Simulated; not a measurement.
## Forms of Ge₅As: one energy to predict

These are results of an electronic-structure code, DFT PBE, scalar-relativistic, plane waves, PAW, not measurements. Settings: cutoff 420 eV, Γ-centred meshes spaced at most about 0.3 Å⁻¹, and about 0.25 Å⁻¹ or finer for metals (2π included), Gaussian smearing. No spin polarisation.

All energies are static (0 K, no zero-point motion). Rows are sorted by volume; energies count from the lowest form computed. Coordination counts Ge atoms around As (those within 1.25 times the shortest such distance or 1.15 times the sum of covalent radii; a plus sign parts nearer from farther groups; the shortest distance is added where it is long for a bond).

```
row    form    source  atoms        coordination  V (Å³/atom)  gap on mesh (eV)  ΔE (meV/atom)
  1   F-43m  invented      6    As 16 from 3.3 Å         20.1                 0              ?
  2    R-3m  invented      6    As 12 from 2.9 Å         21.0                 0              0
  3  P6/mmm  invented      6  As 6+12 from 3.1 Å         21.0                 0             57
  4  P6/mmm  invented      6  As 6+18 from 4.5 Å         29.5                 0            240
  5   F-43m  invented      6                As 4         34.1                 0            506
```

The cell of row 1:

```cif
data_structure
_symmetry_space_group_name_H-M 'P 1'
_symmetry_Int_Tables_number 1
_cell_length_a 5.5484
_cell_length_b 5.5484
_cell_length_c 5.5484
_cell_angle_alpha 60.000
_cell_angle_beta 60.000
_cell_angle_gamma 60.000
_cell_volume 120.78
loop_
_atom_site_label
_atom_site_type_symbol
_atom_site_fract_x
_atom_site_fract_y
_atom_site_fract_z
_atom_site_occupancy
Ge1 Ge 0.37492 0.37492 0.87525 1
Ge2 Ge 0.87525 0.37492 0.37492 1
Ge3 Ge 0.75000 0.75000 0.75000 1
Ge4 Ge 0.37492 0.37492 0.37492 1
Ge5 Ge 0.37492 0.87525 0.37492 1
As1 As 0.00000 0.00000 0.00000 1
```

Problem. How far above the lowest form does the open row lie?

Solution. 46 meV/atom, which puts it above row 2 and below row 3. Counting Ge atoms around As, row 1 has As 16 from 3.3 Å and the lowest form (row 2) has As 12 from 2.9 Å.

An observed structure of this formula, if there is one, may be missing.

The k mesh leaves some 4 meV/atom of noise in the energy of each metallic cell. Cells relaxed within their symmetry can be saddle points. Some structure types and database cells were kept out of the candidates from the start, so a known form may be missing.

The densest packing is not the most stable here: row 1 has the smallest volume and 16 neighbours around As, against 12 in row 2, yet lies 46 meV/atom above row 2. Its site with 16 neighbours, typical of Laves-related phases, suits an atom clearly larger than its surroundings. As is no larger than Ge, so the long contacts probably bring little covalent bonding in return for the high coordination. Low coordination alone does not help either. Row 5, with As bonded to four Ge atoms, is the highest in energy, probably because its very open framework leaves many Ge valences unsatisfied.

The absence of a gap says little about the bonding, since each cell holds an odd number of valence electrons and must be metallic without spin polarisation. Germanium itself prefers a tetrahedral network, which suggests that an As-substituted diamond-like arrangement could compete with these dense forms. The energies do not show whether any of them would resist separation into germanium and a more arsenic-rich compound.
